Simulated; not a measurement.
The calculation used an electronic-structure code, DFT PBE, scalar-relativistic, plane waves, PAW. All cells share a 420 eV cutoff and Γ-centred k meshes spaced at most about 0.3 Å⁻¹ (about 0.25 or finer for metals, 2π included). No spin polarisation.

These are static total energies at zero pressure.

Two forms of InSb2As3 were relaxed alike.

A.

```
CELL_PARAMETERS angstrom
9.27885 -2.02213 0.00000
9.27885 2.02213 0.00000
-0.63801 0.00000 4.15457
ATOMIC_POSITIONS crystal
In 0.99112 0.99112 0.98186
Sb 0.32385 0.32385 0.29410
Sb 0.65939 0.65939 0.62977
As 0.83913 0.83913 0.87613
As 0.17501 0.17501 0.20276
As 0.51334 0.51334 0.51539
```

B.

```
CELL_PARAMETERS angstrom
4.11391 0.00000 0.00000
-2.05695 3.56275 0.00000
0.00000 0.00000 10.10202
ATOMIC_POSITIONS crystal
In 0.00000 0.00000 0.50000
Sb 0.66667 0.33333 0.83139
Sb 0.33333 0.66667 0.16861
As 0.00000 0.00000 0.00000
As 0.33333 0.66667 0.66729
As 0.66667 0.33333 0.33271
```

Task: Which form is favoured at zero pressure, and by what margin per atom?

Result: A is lower, by 30 meV/atom. A has space group Cm (No. 8), 26.0 Å³/atom and no gap on its mesh; B has space group P-3m1 (No. 164), 24.7 Å³/atom and no gap. Counting As atoms around In and Sb (those within 1.25 times the shortest such distance or 1.15 times the sum of covalent radii; a plus sign parts nearer from farther groups; a slash parts the counts of unlike sites), A has In 5+1, Sb 3+2/3+3 and B has In 6, Sb 6. The lower one is the more open, so pressure narrows the difference. Origin: A, invented, then shaken at random and relaxed again; B, invented.

Spin–orbit coupling, which can matter for Sb, is left out. Cells relaxed within their symmetry can be saddle points.

Form A is favoured over B, and the main structural contrast lies around antimony. B holds Sb in sixfold arsenic surroundings with no split into nearer and farther groups, whereas A gives each Sb site three close As neighbours and leaves the others farther away. This is the familiar preference of heavy group 15 elements for three strong p bonds, with longer contacts opposite them. Formally, Sb(III) keeps its 5s pair, and mixing with Sb 5p and As 4p states favours off-centring. That probably supplies much of A's advantage and its larger volume, though the altered indium environment also contributes to the total energy.

The formal charges balance with In(III) and As(–III), so the missing gap doesn't come from a surplus of electrons. It suggests band overlap between elements of similar electronegativity, which PBE tends to exaggerate, so metallic behaviour isn't established for either form. Nor does the ordering show that A would resist separation into zinc-blende InAs and an antimony–arsenic phase, where indium would regain its usual tetrahedral bonding.
